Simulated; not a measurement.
Equation of state of tin, simple cubic

Level of theory: DFT, RPBE, plane waves (420 eV) with PAW, scalar-relativistic. The PAW files were generated under PBE, with cores re-solved for the functional.

The cell is scaled uniformly from the relaxed one, with fractional coordinates and shape fixed. Energies are extrapolated to zero smearing, pressures are those at the given smearing. Magnetic state: spin not included.

| V (Å³/atom) | E − E₀ (meV/atom) | P (GPa) |
| --- | --- | --- |
| 26.584 | 82.0 | 7.83 |
| 27.793 | 35.4 | 4.74 |
| 29.001 | 9.6 | 2.30 |
| 30.209 | 0.2 | 0.37 |
| 31.418 | 3.8 | -1.16 |
| 32.626 | 17.7 | -2.38 |
| 33.834 | 39.8 | -3.34 |

**Question.** Fit a third-order Birch-Murnaghan equation.

**Answer.** V₀ = 30.44 Å³/atom, B₀ = 41 GPa, B₀′ = 4.8.

Timing: 7 timed runs behind this (RPBE equation of state) took 0.6 to 0.77 s of wall time each (median 0.62 s), on 2 threads of Arm Neoverse V2. The hosts were shared with other jobs. The program was a development build.
